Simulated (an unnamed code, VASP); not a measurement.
## Two plane-wave programs on MoS2

```
S Mo
1.0
     3.12517    0.00000    0.00000
    -1.56259    2.70648    0.00000
     0.00000    0.00000   25.08268
S Mo
2 1
Direct
  0.33333 0.66667 0.58690
  0.33333 0.66667 0.71281
  0.00000 0.00000 0.65067
```

Alike in both runs: task single point; functional PBEsol; dispersion D4; k mesh 12 × 12 × 1; occupations gaussian, width 0.04 eV; no spin polarisation.

|  | VASP | unnamed code |
| --- | --- | --- |
| version | VASP 6.6.1 | unnamed code |
| potentials or method | VASP PAW PBE potentials, release 64 (S, Mo_sv) | scalar-relativistic, plane waves, PAW |
| plane-wave cutoff (eV) | 520 | 420 |
| valence electrons in the cell | 26 | 26 |

|  | VASP | unnamed code | unnamed code less VASP |
| --- | --- | --- | --- |
| gap on the k mesh at the Fermi level (eV) | 1.86 | 1.86 | -0.002 |
| least direct gap on the mesh (eV) | 1.90 | 1.89 | -0.005 |
| rms of the force components (eV/Å) | 0.302 | 0.302 | -0.0004 |

The unnamed code warned: «pseudo_functional_mismatch».

Caveats: the PAW data sets were made with another functional, which shifts forces and pressure a little (VASP).

How long it took:

|  | VASP | unnamed code |
| --- | --- | --- |
| wall time | not given | 3 s |
| run on | 1 core | 4 threads |
| processor | AMD EPYC 9R45 (Zen 5) | Arm Neoverse V1 |
| launch command | `mpirun -np 1 vasp_std > vasp.out` | `dft run input.yaml --threads 4 --pin off --max-ram 10240MiB --backend cpu --events-out ev --progress --plain --runs-dir out` |

Each time is that of a single run on a host shared with other jobs, which can slow it. A time includes anything else that the run computed. The unnamed code was a development build.
